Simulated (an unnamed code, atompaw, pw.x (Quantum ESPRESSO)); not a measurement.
## From atom to crystal: PAW (atompaw) potential for Al

```
Element                 : Al
Generator               : atompaw 4.2.0.5
Type                    : PAW
Functional              : LDA (PW92)
Relativity              : scalar-relativistic
Frozen core             : [Ne]
Valence charge          : 3
Reference configuration : 3s2 3p1
Partial waves           : 3s (bound): rc 2.05 bohr; 3s channel at -0.2 Ry: rc 2.05 bohr; 3p (bound): rc 2.35 bohr; 3p channel at 1.2 Ry: rc 2.35 bohr
Local potential         : ultrasoft scheme with l = 2 at 0.5 Ry, radius 1.85 bohr
Core correction         : smooth core density matched at 2.25 bohr
Augmentation charge     : besselshape compensation charge, radius 2.25 bohr; PAW radius 2.35 bohr; waves and projectors: custom rrkj gramschmidtortho
```

Atomic tests: cutoffs needed: 6 Ry and 10 Ry (the cutoffs (Ry, on a coarse ladder) from which the occupation-weighted sum of valence levels, in a spherical-Bessel basis at the reference potential, stays within 10 and 1 mRy of its value at 400 Ry); ghost test: no extra level below or beside the all-electron valence levels (s, p, d, f tested) (spherical-Bessel basis up to 400 Ry, 20 bohr box); lowest eigenvalue of the overlap operator: 0.43 (s channel).

Crystal test: bcc Al in pw.x 7.5, no spin, 14³ k-points, Fermi–Dirac smearing 0.01 Ry, cutoffs 40/400 Ry. The reference is all-electron LAPW (unnamed code) with the same functional, mesh and smearing; V0 and B0 come from Birch–Murnaghan fits to the pressures at five volumes. Errors are pseudo minus all-electron; Δ is the rms difference of the E(V) curves that follow from these fits, minima aligned, over ±6 % about the mean V0. Mesh and smearing are coarse, so the numbers serve the comparison and aren't converged zero-temperature values; the lattice is a test structure that the element need not adopt.

```
V (Å³/atom)  P all-electron (GPa)  P pseudo (GPa)
     15.411                  4.35            3.34
     15.816                  2.08            1.16
     16.222                  0.10           -0.74
     16.628                 -1.63           -2.41
     17.033                 -3.14           -3.86
```

All-electron: a0 = 3.191 Å (V0 = 16.24 Å³/atom), B0 = 73.6 GPa.

Pseudopotential: mean pressure error (GPa): -0.85; a0 (Å): 3.179; a0 error (%): -0.39; B0 error (%): +1.0; Δ (meV/atom): 3.0.

Problem. At the middle volume, how do free energy and pressure move when the wave cutoff is lowered (ecutrho held at 400 Ry)?

Solution.

| cutoff (Ry) | shift of F (meV/atom) | shift of P (GPa) |
| --- | --- | --- |
| 18 | +3.3 | -0.05 |
| 24 | +0.8 | -0.01 |
| 32 | +0.1 | -0.00 |

The run at the middle volume (104 k-points, 6 iterations) took about 4.8 s on one core of a shared host (Intel(R) Xeon(R) Platinum 8488C, 192 threads, 1488 GiB, load 50).
